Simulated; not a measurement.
Ca3SnO: the change of energy above relaxed cell and pressure with volume per atom

Plane-wave density functional theory, PAW datasets, Gaussian smearing 0.05 eV: one cell in which all forces lie under 0.002 eV/angstrom; stress (xx yy zz yz xz xy) and pressure positive in compression; site moments are of spin alone; formation energy from the elements run alike, uncorrected. The results are calculated, by an electronic-structure code.

Cell of the first row (space group Pm-3m, No. 221):
```
cell vectors (Å)
   4.7775     0.0000     0.0000
   0.0000     4.7775     0.0000
   0.0000     0.0000     4.7775
atoms (fractions of the cell vectors)
Ca  0.00000  0.50000  0.50000
Ca  0.50000  0.00000  0.50000
Ca  0.50000  0.50000  0.00000
Sn  0.00000  0.00000  0.00000
O   0.50000  0.50000  0.50000
```

Settings of every row: paw set soft_2; functional PBE; spin treatment spin-orbit; moment partition gaussian weights; spin axis none; wave cutoff 420 eV; k mesh 6x6x6; SCF start atoms; lower state search light; symmetry use detected.

Atom first moment, atom hubbard u: 0 on all atoms.

Limits: only this magnetic order was tried.

| row | volume per atom (Å³) | energy above relaxed cell (meV per atom) | pressure (GPa) | formation energy (eV per atom) |
| --- | --- | --- | --- | --- |
| 1 | 21.808 | 6.68 | 2.443 | -1.6253 |
| 2 | 22.263 | 1.62 | 1.157 | -1.6304 |
| 3 | 22.636 | 0.06 | 0.199 | -1.6319 |
| 4 | 22.717 | 0 | 0.000 | -1.632 |
| 5 | 22.726 | 0 | -0.023 | -1.632 |
| 6 | 23.171 | 1.51 | -1.043 | -1.6305 |
| 7 | 23.626 | ? | ? | ? |
| 8 | 24.307 | 16.96 | -3.218 | -1.615 |

Question: what energy above relaxed cell and pressure should row 7 give?

Worked fit of energy above relaxed cell. Take u = (V_r/V)^(2/3) − 1 with V_r = 22.717 Å³ an atom, which is twice the finite (Eulerian) strain; such expansions in the strain, on which the Birch-Murnaghan equation of state is built, carry the rest volume and the bulk modulus. The shown rows have u = 0.0276, 0.01355, 0.00238, 0, -0.00026, -0.01311, -0.0441. Least squares give energy above relaxed cell = 0.007 + 0.67 × u + 8733.4 × u² meV per atom; a straight line predicts inner rows, each left out in turn, worse (root mean square 3.8 against 0.0092 meV per atom). The rows lie off it by 0.00, 0.00, 0.00, -0.01, -0.01, 0.01, 0.00. Its lowest point lies at u = -0.0000, or V = 22.72 Å³ an atom, and the curvature there gives the bulk modulus at fixed shape and fractions, B = (4/9)(1 + u)² E″(u)/V = 54.7 GPa. The withheld row has u = -0.02582, so the fit gives 0.007 + 0.67 × (-0.02582) + 8733.4 × (-0.02582)² = 5.81 meV per atom.

The calculation gave 5.83 meV per atom. The fit lies 0.02 meV per atom (0.12 % of the column's range) below it; its largest miss of a shown row is 0.01 meV per atom.

Worked fit of pressure. Take u = (V_r/V)^(2/3) − 1 with V_r = 22.717 Å³ an atom, which is twice the finite (Eulerian) strain; such expansions in the strain, on which the Birch-Murnaghan equation of state is built, carry the rest volume and the bulk modulus. The shown rows have u = 0.0276, 0.01355, 0.00238, 0, -0.00026, -0.01311, -0.0441. Least squares give pressure = 0.0002 + 82.513 × u + 216.43 × u² GPa; a straight line predicts inner rows, each left out in turn, worse (root mean square 0.095 against 0.0016 GPa). The rows lie off it by 0.001, -0.001, 0.001, 0.000, -0.002, 0.001, 0.000. The pressure vanishes at u = -0.0000, or V = 22.72 Å³ an atom, and there the bulk modulus at fixed shape and fractions is B = −V dP/dV = (2/3)(1 + u) dP/du = 55 GPa. The withheld row has u = -0.02582, so the fit gives 0.0002 + 82.513 × (-0.02582) + 216.43 × (-0.02582)² = -1.986 GPa.

The calculation gave -1.982 GPa. The fit lies 0.004 GPa (0.071 % of the column's range) below it; its largest miss of a shown row is 0.002 GPa.

The other values of row 7: formation energy -1.6261 eV per atom.

Run times: 8 timed runs behind this (PBE single point with spin-orbit coupling; inputs of 5 atoms) took 8.1 to 11 s of wall time each (median 9.2 s), on 4 threads of Arm Neoverse V2. Launch command: `dft run input.yaml --threads 4 --pin off --max-ram 7168MiB --backend cpu --events-out ev --progress --plain --runs-dir out`. The hosts were shared, so the times are rough. The program was a development build.
